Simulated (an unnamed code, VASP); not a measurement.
# Cross-check of ZnAu (Au-Zn stack, (111) layers) between VASP and the unnamed code, part 2 of 2

One calculation is typed for both programs; each brings its own data sets. How far apart do they land? The cell is taken from a series of runs on this material, whose earlier steps may have relaxed, scaled, displaced or heated it; both programs get it as it stands.

VASP 6.6.1 and the unnamed code.

So far: Starting point; VASP: zone-centre phonons, PBEsol.

### Step 3. The unnamed code: zone-centre phonons, PBEsol

Level of this step: the unnamed code beside VASP: Kohn-Sham DFT, plane waves, PBEsol (unnamed code).

The unnamed code runs on its default PAW (the set named soft_2) files.

The same cell, functional, mesh and smearing now go to the unnamed code, which takes its cutoff from its data sets.

The input, input.yaml:

```yaml
crystal:
  lattice:
    - [2.7097367881, 0.0, 0.0]
    - [-1.3548683941, 2.3467008961, 0.0]
    - [0.0, 0.0, 28.3331198725]
  atoms:
    - { symbol: Au, position: [0.0, 0.0, 0.191463642] }
    - { symbol: Zn, position: [0.3333333333, 0.6666666667, 0.2767714151] }
  periodic: [true, true, false]
kpoints:
  mp_grid: { grid: [6, 6, 1] }
hamiltonian:
  xc: pbesol
scf:
  occupations: { method: methfessel_paxton, width: 0.2 }
output:
  eigenvalues: true
phonons:
  method: dfpt
  qmesh: [2, 2, 1]
  temperatures: { t_max: 1000, t_step: 50 }
  qpath:
    path:
      - [0.0, 0.0, 0.0]
      - [0.5, 0.0, 0.0]
      - [0.33333333, 0.33333333, 0.0]
      - [0.0, 0.0, 0.0]
    npoints: 10
```

Command:

```sh
> dft run input.yaml --threads 4 --pin off --max-ram 16384MiB --backend cpu --events-out ev --progress --plain --runs-dir out
```

Numbers of over 12 decimals in the logs are rounded to 6 here.

The program printed:

```text
Engine: dft, aarch64-unknown-linux-gnu
Pseudopotentials: kind: paw
Pseudopotential: Au, paw, valence charge 19, recommended cutoff 420 eV (normal), Au.paw
Pseudopotential: Zn, paw, valence charge 12, recommended cutoff 420 eV (normal), Zn.paw
Functional definition: PBEsol
  exchange = pbesol_x
  correlation = pbesol_c
Crystal: 2 atoms, lattice volume = 180.169 Å³
Basis set: ecut = 420 eV, 3545 PW (Γ), exchange–correlation on 40×40×384 points (8 copies of the dense FFT grid, shifted against one another)
Bands: 20, of which v1, the nominal top of the filled ones, is band 16 counted from 1 (15 counted from 0)
Symmetry: 6 space group operations
k-points: 7 of 36 (time reversal used)
Non-local potential: Au, projectors of the file, l = 0: 3, l = 1: 2, l = 2: 2, l = 3: 1
Non-local potential: Zn, projectors of the file, l = 0: 2, l = 1: 2, l = 2: 3, l = 3: 1
PAW form: soft (Blöchl's): semilocal exchange-correlation on the pseudo side does not see the compensation charge
PAW frozen core: Au, regenerated for the run's functional, and the local potential with it (the file was generated under x = pbe(κ = 0.804, μ = 0.219515), c = pbe(β = 0.066725))
PAW frozen core: Zn, regenerated for the run's functional, and the local potential with it (the file was generated under x = pbe(κ = 0.804, μ = 0.219515), c = pbe(β = 0.066725))
PAW one-centre angular grid: Au, 590 points (default); XC on 64 Gauss nodes
PAW one-centre angular grid: Zn, 590 points (default); XC on 64 Gauss nodes
Initial density: superposition of atomic densities (neutral atoms: chi_scale 0, normalization atom), corrected by the library's trained network
Initial wavefunctions: pseudopotential atomic-orbital guess
Functional: x = pbesol(κ = 0.804, μ = 0.123457), c = pbesol(β = 0.046)
SCF iter   1: F=—  HF=-16287.676838 eV  |F-HF|=—  |Δ(HF+E_count)|=         —  Δρ=2.99e-3  dr2=2.84e-2  ethr=1.77e-3  ⟨swp⟩=12.9  Hψ=1175  notcnv=0
preconditioner: auto → Resta (q_TF=auto, 2.035 Å⁻¹)  ε∞=2.6  [insulator: Δε(μ)=0.766 eV  Ē_g=10.344 eV  σ=0.200 eV  W_gap=1.02  n_scr=18 (ndim 8)  ℏωp=13.3 eV  f_vac=0.772  D(μ)=-0.05/eV (n_scr^D=0)  ε∞_Penn≈2.6  vacuum switching on, ρ_ref=7.8e-3 e/Å³]
SCF iter   2: F=—  HF=-16287.672485 eV  |F-HF|=—  |Δ(HF+E_count)|=   4.35e-3  S|Δr|=    0.00e0  Δρ=8.58e-4  dr2=1.93e-3  ethr=9.17e-5  ⟨swp⟩=3.6  Hψ=374  notcnv=0  defer=1
SCF iter   3: F=—  HF=-16287.672534 eV  |F-HF|=—  |Δ(HF+E_count)|=   4.82e-5  S|Δr|=    0.00e0  Δρ=6.11e-4  dr2=1.36e-3  ethr=6.22e-6  ⟨swp⟩=3.6  Hψ=326  notcnv=0  defer=1
SCF iter   4: F=—  HF=-16287.672587 eV  |F-HF|=—  |Δ(HF+E_count)|=   5.36e-5  S|Δr|=    0.00e0  Δρ=3.15e-4  dr2=8.98e-4  ethr=4.39e-6  ⟨swp⟩=2.4  Hψ=232  notcnv=0  defer=1
SCF iter   5: F=—  HF=-16287.672558 eV  |F-HF|=—  |Δ(HF+E_count)|=   2.91e-5  S|Δr|=    0.00e0  Δρ=1.22e-4  dr2=8.42e-5  ethr=2.90e-6  ⟨swp⟩=1.9  Hψ=203  notcnv=0  defer=1
SCF iter   6: F=—  HF=-16287.672566 eV  |F-HF|=—  |Δ(HF+E_count)|=   8.17e-6  S|Δr|=    0.00e0  Δρ=3.32e-5  dr2=2.47e-6  ethr=2.72e-7  ⟨swp⟩=3.6  Hψ=266  notcnv=0  defer=1
SCF iter   7: F=—  HF=-16287.672649 eV  |F-HF|=—  |Δ(HF+E_count)|=   8.22e-5  S|Δr|=    0.00e0  Δρ=2.13e-5  dr2=1.15e-6  ethr=7.95e-9  ⟨swp⟩=3.1  Hψ=319  notcnv=0
SCF iter   8: F=—  HF=-16287.672649 eV  |F-HF|=—  |Δ(HF+E_count)|=   5.03e-8  S|Δr|=    0.00e0  Δρ=4.93e-6  dr2=1.19e-7  ethr=3.70e-9  ⟨swp⟩=3.1  Hψ=263  notcnv=0
SCF iter   9: F=—  HF=-16287.672649 eV  |F-HF|=—  |Δ(HF+E_count)|=   8.26e-8  S|Δr|=    0.00e0  Δρ=1.71e-6  dr2=5.69e-9  ethr=3.84e-10  ⟨swp⟩=2.9  Hψ=274  notcnv=0
SCF iter  10: F=—  HF=-16287.672649 eV  |F-HF|=—  |Δ(HF+E_count)|=   1.46e-8  S|Δr|=    0.00e0  Δρ=9.22e-7  dr2=1.61e-9  ethr=1.84e-11  ⟨swp⟩=4.0  Hψ=328  notcnv=0
SCF iter  11: F=—  HF=-16287.672649 eV  |F-HF|=—  |Δ(HF+E_count)|=  4.98e-10  S|Δr|=    0.00e0  Δρ=2.97e-7  dr2=3.59e-10  ethr=5.19e-12  ⟨swp⟩=3.1  Hψ=290  notcnv=0
SCF iter  12: F=—  HF=-16287.672649 eV  |F-HF|=—  |Δ(HF+E_count)|=  2.60e-10  S|Δr|=    0.00e0  Δρ=9.62e-8  dr2=2.67e-11  ethr=1.16e-12  ⟨swp⟩=3.0  Hψ=291  notcnv=0
SCF iter  13: F=-16287.672649 eV  HF=-16287.672649 eV  |F-HF|=2.73e-11  |Δ(HF+E_count)|=  1.09e-11  S|Δr|=    0.00e0  Δρ=1.51e-8  dr2=4.20e-13  ethr=1.00e-12  ⟨swp⟩=15.0  Hψ=1100  notcnv=0
SCF 1 converged in 13 iterations: F = -16287.672649 eV  dr2 = 4.20e-13
  greatest PAW one-centre occupation: 1.001 electrons in one spin orbital (limit 2), on the Au atom at site 0 (counted from 0), in its partial waves of l = 0
phonons: the bands overlap, so this run is a metal and interpolates without the dipole-dipole term. If the crystal is really an insulator or semiconductor, its LO-TO splitting is missing
NSCF: frozen V_eff on 7 k-points
WARN: eigensolver did not converge (k=2): 1 band(s) unlocked after 2 eigensolves, warm-restarted (20 sweeps on the last) at ethr=1.79e-12 eV (storage-precision floor; scheduled 1.00e-12 eV) (lowest unlocked band 19, counted from 0; max residual 1.11e-5 eV among the unlocked bands, 1.11e-5 eV over every band; other slots of this pass that fall short are told together in one closing line; warning suppressed until the next SCF loop or pass starts)
NSCF: frozen V_eff on 13 k-points
DFPT response loops at q = (0, 0, 0) (fractional): preconditioner auto → none (partly filled bands, converged f_vac=0.771); β = 0.50; Broyden in place of MSR1
NSCF: frozen V_eff on 26 k-points
DFPT response loops at q = (0, -0.5, 0) (fractional): mixed as the last ones told, above
SCF converged after 13 iterations
Stability not checked: this state was not tested for a lower state beside it, because cold or Methfessel-Paxton smearing, or corrected tetrahedra, fill the levels in a way that the test cannot read (fill_not_monotonic; see scf.lower_state_search)
Free energy (F): -16287.672649 eV
Harris-Foulkes:  -16287.672649 eV  (|F-HF|=2.73e-11)
Internal energy: -16287.674347 eV  (E = F + TS)
E sigma→0 (E₀):  -16287.673073 eV
Entropy (-TS):   0.001698 eV (0.849 meV/atom)
Fermi energy:    -4.866158 eV
Step filling:    the computed levels leave a gap of 0.7549 eV = 3.8 smearing widths at the electron count; against every level under it full and every level over it empty, smearing changes F+E_penalty+E_count by +0.217 meV and its σ→0 estimate by -0.208 meV
--- Per-component energies (eV) ---
  E_band       = -821.778053
  E_kinetic    = 736.002373
  E_local      = -80682.588443  (includes V_loc(G=0)·N_el)
  E_nonlocal   = 689.592146
  E_hartree    = 39759.173518
  E_xc         = -362.219098
  E_vxc        = -326.943140  (∫ρ·V_xc dr)
  E_paw        = -11354.303298  (= ΣΔE_a)
  E_vpaw       = -756.188979  (= ΣTr[D̂ρ^β])
  E_aug_tail   = 0.001014  (compensation charges beyond the density's cutoff)
  E_ewald      = 34925.560608
  E_core_change = 1.106834  (= ΣΔE_core)
  E_smearing   = 0.001698  (= −TS)
  E_closure    = 0.000000  (closes the sum)
  Σ components = -16287.672649   (vs F -16287.672649, Δ=0.00e0)
--- Band table (eV; the first three rows and the last of 7) ---
  k-point 0: bands = [... 12 lower, -9.3823, -8.3479, -7.1520, -7.1520, -5.3383, -0.8953 (-0.8976°), 0.0233, 0.4536]
  k-point 1: bands = [... 12 lower, -8.6738, -8.3730, -7.7344, -7.3116, -3.8339, -0.1444 (-0.1465°), 0.7511, 1.2406]
  k-point 2: bands = [... 12 lower, -8.2100, -7.6191, -6.9805, -6.2167, -1.2204, 0.9182 (0.9183°), 2.1114, 2.9423]
  k-point 6: bands = [... 12 lower, -9.2792, -8.0003, -2.6214, -2.1290, -1.8991, 0.4626, 1.6423, 2.4806]
  ° read free of the cell's end (the report's vacuum.weakly_bound_levels)
--- Phonons (Γ-DFPT): 4 representative perturbations + reference (Σ response iterations 16) ---
  ASR residual: 3.622e-5 → 0.000e0 eV/Å²; symmetrization residual: 2.116e-5 eV/Å²
  ASR residual per site (eV/Å²): 3.62e-5 1.72e-5
  Γ frequencies (cm⁻¹): 0.00 0.00 0.00 40.47 40.47 102.55
--- Phonons (arbitrary-q DFPT): 2 irreducible q on the 2×2×1 mesh ---
  q = [0.0000, 0.0000, 0.0000] (star 1, of the zone-centre solve; hermiticity 2.23e-5, symmetrization 5.46e-11): -0.00 0.00 0.00 40.47 40.47 102.55
  q = [0.0000, -0.5000, 0.0000] (star 3, 6 solved perturbations on 13 of 36 k-point pairs; hermiticity 8.82e-7, symmetrization 1.51e-7): 40.71 92.27 93.70 100.39 179.37 200.99
  sum rule: each row above includes the acoustic sum rule's correction from the zone centre's row sums; it moved no ω² by more than (0.27 cm⁻¹)²
  mesh force constants: q→R imaginary residual 5.41e-18; ASR residual 3.622e-5 → 0.000e0 eV/Å²; symmetrization residual 1.066e-14 eV/Å²
  interpolated dispersion: 31 rows × 6 modes
  density of states and harmonic sums: on the 26×26×1 q-mesh, interpolated from the force constants of a 2×2×1 supercell (no non-analytic term)
  largest difference from the sums on the solved wave vectors: F 1.50e-1 eV, S 2.13e-4 and C_V 6.27e-5 eV/K
  zero-point energy: 0.038741 eV/cell   skipped modes (ω ≤ 0): 5, of them read as no rigid motion or as one in doubt: 2 (1.775e-2 modes/cell left out, lowest -5.24 cm⁻¹)   left out of the sums: 3.70e-3 of the cell's modes: C_V's classical limit lies that fraction below 3 k_B per atom; for a crystal, a wire or a layer, F and S can be off by more, and a phonons.interpolated_qmesh denser along its periods is the remedy for the sampling
```

It took 18 s on 4 threads of Arm Neoverse V1, shared host; peak memory 0.7 GiB.

### Step 4. Comparison

Known differences besides the potentials themselves: the unnamed code cuts the interaction across the vacuum, VASP repeats the sheet without a dipole correction; VASP's run holds the zone centre alone; the data sets hold 31 valence electrons in the unnamed code (on its default PAW (the set named soft_2) files) and 23 in VASP; the cutoff is 420 eV in the unnamed code and 500 eV in VASP; the unnamed code makes its cores anew for this functional, VASP keeps those of its PBE data sets. Total energies have different zeros and are not compared.

Compared:

```csv
quantity,unnamed code,VASP,difference
optical mode 1 to 2 (cm⁻¹),40.5,31.2,+9.2
optical mode 3 (cm⁻¹),102.5,104.9,-2.19 %
```

Modes are paired by rising frequency, not by their patterns, so a pair may set unlike modes beside each other; they are those without the splitting of longitudinal modes. Where the cell holds vacuum, a pressure given here is an average over it and none of the material.

### Step 5. Other set-ups

Further runs change the set-up of one program: the unnamed code's method, potentials or start, or VASP's data sets, cutoff or form of LDA. The table gives the unnamed code less VASP for each quantity, since a change that brings one quantity closer may part another.

```csv
run,optical mode 1 to 2 (cm⁻¹),optical mode 3 (%)
as above,9.2,-2.2
VASP with the data sets Au and Zn_sv_GW and a cutoff of 600 eV,11,1.2
```

### Step 6. Outcome

```json
{"r.m.s. difference of the optical zone-centre modes, each program's sorted by frequency (zone-centre phonons, PBEsol)": "7.7 cm⁻¹", "difference in optical mode 3 (zone-centre phonons, PBEsol)": "-2.2 %"}
```

The r.m.s. difference of the optical zone-centre modes, each program's sorted by frequency is 7.7 cm⁻¹ (zone-centre phonons, PBEsol). The data sets hold unlike numbers of valence electrons (31 in the unnamed code and 23 in VASP), so part of the differences may come from the potentials. Among the rows given in per cent, the largest difference of the zone-centre phonons, PBEsol pair is in optical mode 3, -2.2 %. Zone-centre phonons, PBEsol, VASP with the data sets Au and Zn_sv_GW and a cutoff of 600 eV: the difference in optical mode 3 goes from -2.2 to 1.2 %. How closely two codes agree says nothing of how well the functional describes the real material.

[Lines on the potential files, build, host, timing and source positions are cut from VASP's logs without a mark.]

[Logs are printed without paths, hosts, clocks, repeated set-up lines and the standing remarks that a program may print on its own settings, such as how far it seeks lower states.]

[Hosts, paths, dates, database ids (printed as entryN), source tags and the programs' standing remarks are cut or masked in the printed files.]

[VASP runs that did not converge can be left out without a line of their own.]
